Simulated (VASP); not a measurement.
## HgS: atomic charges with PBE

HgS:

```
CELL_PARAMETERS angstrom
3.84237 0.00000 0.00000
-1.92118 3.32759 0.00000
0.00000 0.00000 3.49178
ATOMIC_POSITIONS crystal
Hg 0.00000 0.00000 0.00000
S 0.33333 0.66667 0.50000
```

The cell was built by a generator and needn't be a form met in nature.

```json
{"Program": "VASP 6.6.1", "Task": "atomic charges", "Functional": "PBE", "Potentials or basis": "VASP PAW PBE potentials, release 64 (Hg, S)", "Cutoff": "520 eV", "k mesh": "8 × 8 × 8", "Occupations": "gaussian, width 0.02 eV", "Spin": "no spin polarisation", "Further INCAR settings": "ALGO = Normal; EDIFF = 1e-06"}
```

```yaml
Pressure: 0.3 GPa
Band_gap_on_the_k_mesh: none (metal or under the smearing width)
Valence_electrons_inside_the_program's_atomic_spheres: Hg 10.34; S 3.62
```

Stress tensor (GPa, compression positive):
```
 0.43  0.00  0.00
 0.00  0.43  0.00
 0.00  0.00 -0.09
```

Levels at points of the mesh, in eV from the Fermi level:
| k point | band 5 | band 6 | band 7 | band 8 | band 9 | band 10 | band 11 | band 12 | band 13 |
| --- | --- | --- | --- | --- | --- | --- | --- | --- | --- |
| (0.00, 0.00, 0.00) | -5.81 | -5.81 | -1.35 | -1.16 | -0.47 | -0.47 | 6.93 | 6.93 | 7.48 |
| (0.50, 0.00, 0.00) | -5.87 | -5.83 | -4.87 | -1.85 | 0.16 | 1.71 | 5.50 | 8.08 | 8.46 |
| (0.50, 0.50, 0.00) | -5.87 | -5.83 | -4.87 | -1.85 | 0.16 | 1.71 | 5.50 | 8.08 | 8.46 |
| (0.00, 0.00, 0.50) | -6.13 | -6.13 | -4.88 | -0.12 | -0.12 | 3.84 | 4.21 | 8.87 | 8.87 |
| (0.50, 0.00, 0.50) | -5.74 | -5.53 | -3.33 | -2.85 | -1.07 | 0.04 | 5.51 | 5.85 | 6.77 |
| (0.50, 0.50, 0.50) | -5.74 | -5.53 | -3.33 | -2.85 | -1.07 | 0.04 | 5.51 | 5.85 | 6.77 |

Wall time 24 s on 1 thread of Intel(R) Xeon(R) 6975P-C (Granite Rapids), with other jobs on the host, peak memory 0.21 GiB.

Spin-orbit coupling is left out, which matters for the levels of Hg.
